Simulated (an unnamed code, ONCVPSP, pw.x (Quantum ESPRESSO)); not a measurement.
**Equation-of-state test of one ONCV potential (B (Z = 5))**

* Element: B
* Generator: ONCVPSP 4.0.1.1 (patched build)
* Type: optimised norm-conserving Vanderbilt (ONCV)
* Functional: PBE
* Relativity: scalar-relativistic
* Frozen core: [He]
* Valence charge: 3
* Reference configuration: 2s2 2p1
* Partial waves: 2s: rc 1.70 bohr, ncon 3, nbas 7, qcut 3.4 1/bohr, 3 projectors, debl 3.2 Ha; 2p: rc 2.70 bohr, ncon 5, nbas 8, qcut 4.2 1/bohr, 2 projectors, debl 3.4 Ha; d scattering state at 0.25 Ha: rc 2.05 bohr, ncon 5, nbas 8, qcut 4.6 1/bohr, 2 projectors, debl 3.1 Ha
* Local potential: polynomial inside 1.60 bohr (lpopt 5, dvloc0 1 Ha)
* Core correction: none

Atomic tests: cutoffs needed: 7.4 Ha and 45 Ha (the cutoffs (Ha) at which the residual kinetic energy of the hardest occupied pseudo-wave falls to 1 and 0.1 mHa per electron) The cutoffs count occupied waves only; projector 3 of the s channel, the hardest unoccupied one, needs 39 Ha at the loose tolerance.; ghost test: no bound ghost flagged; GHOST(+) flags only above 600 eV; largest excitation error: +174 meV (all-electron minus pseudo) for 2s1 2p0, out of 4 test configurations.

Crystal test: fcc B in pw.x 7.5, no spin, 18³ k-points, Fermi–Dirac smearing 0.01 Ry, cutoffs 105/420 Ry. The reference is all-electron LAPW (unnamed code) with the same functional, mesh and smearing; V0 and B0 come from Birch–Murnaghan fits to the pressures at five volumes. Errors are pseudo minus all-electron; Δ is the rms difference of the E(V) curves that follow from these fits, minima aligned, over ±6 % about the mean V0. Mesh and smearing are coarse, so the numbers serve the comparison and aren't converged zero-temperature values; the lattice is a test structure that the element need not adopt.

All-electron: a0 = 2.867 Å (V0 = 5.89 Å³/atom), B0 = 270.8 GPa.

Problem. How far does the potential miss the all-electron equation of state?

Solution. mean pressure error (GPa): -10.95; a0 (Å): 2.824; a0 error (%): -1.49; B0 error (%): -3.7; Δ (meV/atom): 15.2. The largest radius (2.70 bohr) exceeds half the bond length (1.92 bohr), so the spheres overlap, which is one possible source of error among others. This is a poor potential for the solid.

```json
{"V (Å³/atom)": "5.603", "P all-electron (GPa)": "14.83", "P pseudo (GPa)": "1.26"}
{"V (Å³/atom)": "5.751", "P all-electron (GPa)": "6.76", "P pseudo (GPa)": "-5.31"}
{"V (Å³/atom)": "5.898", "P all-electron (GPa)": "-0.40", "P pseudo (GPa)": "-11.18"}
{"V (Å³/atom)": "6.045", "P all-electron (GPa)": "-6.74", "P pseudo (GPa)": "-16.40"}
{"V (Å³/atom)": "6.193", "P all-electron (GPa)": "-12.37", "P pseudo (GPa)": "-21.04"}
```

Problem. At the middle volume, how do free energy and pressure move when the wave cutoff is lowered (ecutrho kept at four times it)?

Solution.

```json
{"cutoff (Ry)": "47", "shift of F (meV/atom)": "+13.8", "shift of P (GPa)": "-0.44"}
{"cutoff (Ry)": "63", "shift of F (meV/atom)": "+9.4", "shift of P (GPa)": "+0.06"}
{"cutoff (Ry)": "84", "shift of F (meV/atom)": "+3.7", "shift of P (GPa)": "-0.55"}
```

The run at the middle volume (195 k-points, 6 iterations) took about 4.8 s on one core of a shared host (AMD EPYC 9R45 96-Core Processor, 96 threads, 376 GiB, load 30).
